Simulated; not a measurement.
Method: DFT PBE, scalar-relativistic, plane waves, PAW. Settings: cutoff 420 eV, Γ-centred meshes spaced at most about 0.3 Å⁻¹, and about 0.25 Å⁻¹ or finer for metals (2π included), Gaussian smearing. No spin polarisation in the final relaxations.

Each of these unrelaxed guesses is relaxed in cell and atoms within its symmetry. A guess keeps its type if space group and coordination stay and the shape of the cell changes little (axis ratios within about 15 %, angles within 6°); the volume may change.

1. HfTe2W2

```
CELL_PARAMETERS angstrom
4.13941 0.00000 0.00000
-2.06970 3.58483 0.00000
0.00000 0.00000 8.17903
ATOMIC_POSITIONS crystal
Hf 0.00000 0.00000 0.50000
Te 0.00000 0.00000 0.84530
Te 0.00000 0.00000 0.15470
W 0.33333 0.66667 0.34213
W 0.66667 0.33333 0.65787
```

2. Al3B2Sb

```
CELL_PARAMETERS angstrom
5.50581 0.00000 0.00000
-2.75290 4.76817 0.00000
0.00000 0.00000 3.32339
ATOMIC_POSITIONS crystal
Al 0.50000 0.00000 0.50000
Al 0.50000 0.50000 0.50000
Al 0.00000 0.50000 0.50000
B 0.33333 0.66667 0.00000
B 0.66667 0.33333 0.00000
Sb 0.00000 0.00000 0.00000
```

3. Si3Ge2Pt

```
CELL_PARAMETERS angstrom
2.32576 -3.50285 0.00000
2.32576 3.50285 0.00000
0.00000 0.00000 6.82259
ATOMIC_POSITIONS crystal
Si 0.80625 0.19375 0.00000
Si 0.19375 0.80625 0.00000
Si 0.00000 0.00000 0.00000
Ge 0.83412 0.83412 0.50000
Ge 0.16588 0.16588 0.50000
Pt 0.50000 0.50000 0.00000
```

4. Sn3GeO4

```
CELL_PARAMETERS angstrom
5.37269 0.00000 0.00000
0.00000 5.37269 0.00000
0.00000 0.00000 4.84139
ATOMIC_POSITIONS crystal
Sn 0.00000 0.50000 0.23690
Sn 0.50000 0.00000 0.23690
Sn 0.50000 0.50000 0.76310
Ge 0.00000 0.00000 0.76310
O 0.75000 0.25000 0.00000
O 0.25000 0.75000 0.00000
O 0.75000 0.75000 0.00000
O 0.25000 0.25000 0.00000
```

5. MgBe2SeS2

```
CELL_PARAMETERS angstrom
3.90388 0.00000 0.00000
0.00000 3.90388 0.00000
0.00000 0.00000 8.55077
ATOMIC_POSITIONS crystal
Mg 0.00000 0.00000 0.50000
Be 0.50000 0.50000 0.15958
Be 0.50000 0.50000 0.84042
Se 0.50000 0.50000 0.50000
S 0.00000 0.50000 0.50000
S 0.50000 0.00000 0.50000
```

Task: Which guesses survive the relaxation?

Result: Guesses 2 and 4 keep their type.

```
guess  kept  start group  end group  V start (Å³/atom)  V end  b/a and c/a, end over start  nearest neighbours start  nearest neighbours end
    1    no        P-3m1      P-3m1               24.3   25.0                   1.00, 2.07           Hf 8, Te 5, W 6        Hf 12, Te 3, W 6
    2   yes       P6/mmm     P6/mmm               14.5   14.7                   1.00, 0.96          Al 4, B 6, Sb 20        Al 4, B 6, Sb 20
    3    no         Cmmm       Cmmm               18.5   20.4                   1.19, 0.59        Ge 1, Pt 4, Si 1/2      Ge 6, Pt 8, Si 4/8
    4   yes         P4mm       P4mm               17.5   18.0                   1.00, 1.02           Ge 4, O 4, Sn 4         Ge 4, O 4, Sn 4
    5    no       P4/mmm     P4/mmm               21.7   28.5                   1.00, 0.52     Be 2, Mg 4, S 4, Se 4   Be 2, Mg 4, S 4, Se 2
```

Neighbours count within 15 % of an atom's shortest distance; end groups are read at 0.02 Å (0.05 Å in metals).

Weakly bound directions are ill-defined at this level, which has no dispersion term (HfTe2W2 P-3m1, Sn3GeO4 P4mm). Spin–orbit coupling, which can matter for Hf, Pt, Sb, Te and W, is left out. A magnetic state wasn't ruled out in cells without spin, among them MgBe2SeS2 P4/mmm. Cells relaxed within their symmetry can be saddle points.

In counts of neighbours, a slash parts the counts of unlike sites.

Cost: 5 of the runs behind this (PBE cell relaxation; inputs of 5 to 8 atoms) took 73 s to 4 min of wall time each (median 1.9 min), on one thread of various Arm Neoverse and Intel Xeon processors. Launch command: `dft run input.yaml --threads 1 --pin off --max-ram 2560MiB --backend cpu --events-out ev --progress --plain --runs-dir out`. The hosts were shared with other jobs. The program was a development build.
